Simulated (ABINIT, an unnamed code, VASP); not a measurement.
**MgSe: programs and potentials compared**

```xyz
2
Lattice="3.0541 0.0000 0.0000 0.0000 3.1121 0.0000 0.0000 0.0000 4.8771" Properties=species:S:1:pos:R:3 pbc="T T T"
Mg    0.0000    0.0000    0.0000
Se    0.0000    1.5561    2.4386
```

The cell comes from a database or a generator and needn't be the stable form of this composition.

Alike in all runs: task single point; functional PBE; k mesh 9 × 9 × 6; occupations fermi-dirac, width 0.05 eV; no spin polarisation; no spin-orbit coupling. Pressure is positive in compression and, in plane waves, holds the error of the finite cutoff, which the unnamed code's Pulay term estimates and takes out.

| program and potentials | plane-wave cutoff (eV) | notes | pressure (GPa) |
| --- | --- | --- | --- |
| unnamed code, unnamed-code PAW (earlier soft set) | 420 | 13 valence electrons an atom on average | -0.18 |
| VASP, PBE PAW files Mg, Se, 520 eV | 520 | 4 valence electrons an atom on average | ? |
| ABINIT, JTH PAW PBE v2.0 | 517 | 8 valence electrons an atom on average | -0.39 |

Task: Estimate from the other rows what the run with VASP, PBE PAW files Mg, Se, 520 eV gave.

Result: Pressure -0.26 GPa. The other rows, which needn't bracket it: pressure -0.39 to -0.18.

Cost of the runs:

|  | unnamed code | VASP | ABINIT |
| --- | --- | --- | --- |
| wall time | 3.7 s | – | – |
| run on | 1 thread | 1 core | 1 thread |
| processor | Intel Xeon at 2.3 GHz | Intel Xeon Platinum 8375C (Ice Lake) | Arm Neoverse V2 |
| launch command | `dft run input.yaml --threads 1 --pin off --max-ram 3584MiB --backend cpu --events-out ev --progress --plain --runs-dir out` | `mpirun -np 1 vasp_std > vasp.out` | `abinit run.abi > log 2>&1` |

Each run was timed once on a host shared with other jobs, which can slow it. A run may also have computed things that aren't shown. The unnamed code was a development build.
